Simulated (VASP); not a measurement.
A run of VASP 6.6.1:

The input INCAR:

```
SYSTEM = Ga3Sb
ALGO = Normal
EDIFF = 1E-6
ENCUT = 520
ISIF = 2
ISMEAR = 0
KPAR = 8
LASPH = .True.
LCHARG = .False.
LMIXTAU = .True.
LREAL = .False.
LWAVE = .False.
METAGGA = R2SCAN
NELM = 150
PREC = Accurate
SIGMA = 0.1
```

The input KPOINTS:

```
k-points
0
Gamma
  4 4 4
  0 0 0
```

The input POSCAR:

```
Ga3Sb                                   
1.0
    5.1562942071      0.0018284002      0.0096999033
   -0.0023128487      6.1933755112      0.0087818744
   -0.0120699473     -3.0672580441      5.4657654648
  Ga              Sb            
     6     2
Direct
     0.2339223394990274    0.6624886711525875    0.8365480829060928
     0.2336742363471949    0.1757045886483876    0.3770783608785844
     0.2336614163253032    0.1311885574473974    0.8547504441680688
     0.7340768705972543    0.3140658819413880    0.1732104950083223
     0.7338995498390110    0.8012942185673165    0.6326710504457078
     0.7339471169715260    0.8456396680481929    0.1552296283961120
     0.2339799328287473    0.6533020160254344    0.3195530423924150
     0.7336948775919244    0.3240146781692868    0.6904497758046847
```

Potentials or basis: VASP PAW PBE potentials, release 64 (Ga_d, Sb).

Command:

```bash
$ cat potpaw_PBE.64/Ga_d/POTCAR potpaw_PBE.64/Sb/POTCAR > POTCAR
$ mpirun -np 8 vasp_std > vasp.out
```

Hardware: 8 MPI ranks on Intel(R) Xeon(R) 6975P-C (Granite Rapids), on a shared host.

How long does it take, and how much memory?

It took 3 min on 8 MPI ranks on Intel(R) Xeon(R) 6975P-C (Granite Rapids), with other jobs on the host, peak memory 0.53 GiB a rank. Counts: scf iterations 30, k points 36.
